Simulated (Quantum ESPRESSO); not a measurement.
Runs of Quantum ESPRESSO 7.5 on AlCl. It takes space group Fm-3m (No. 225, cubic). Conventional cell: a = 5.697 Å, b = 5.697 Å, c = 5.697 Å, α = 90.00°, β = 90.00°, γ = 90.00°. Al (site symmetry m-3m) has 6 Cl at 2.85 Å as nearest neighbours. Around Cl (site symmetry m-3m) lie 6 Al at 2.85 Å. The cell was built by a generator and needn't be a form met in nature.

| level | SCF threshold | form of the LDA correlation | pressure (GPa) |
| --- | --- | --- | --- |
| AM05 | 4e-10 Ry | - | 4.3 |
| RPBE | 4e-10 Ry | - | 7.7 |
| PBEsol | 4e-10 Ry | - | 3.7 |
| revPBE | 4e-10 Ry | - | (b) |
| LDA | 4e-10 Ry | PZ81 | 2.4 |
| WC | 4e-10 Ry | - | (a) |

Alike in all rows: task band structure; potentials or basis SG15 PBE 1.2; no spin polarisation; cell as given; k mesh 8 × 8 × 8; cutoff (eV) 1020; smearing fermi-dirac 0.05 eV.

Problem. Fill in the values left out.

Solution. (a) 3.8; (b) 7.3.

Caveats: the potentials were made for another functional, which shifts forces and pressure; this potential file gives levels or pressures that part from those of other sets.

Runs at the PBE level aren't shown here.

Wall-clock times with 2 atoms in the input: LDA band structure, 53 s; WC band structure, 54 s; AM05 band structure, 54 s; PBEsol band structure, 55 s; RPBE band structure, 56 s; revPBE band structure, 56 s. They ran on one thread of Arm Neoverse V2. This isn't a like-for-like benchmark. The hosts were shared with other jobs, which can slow a run.
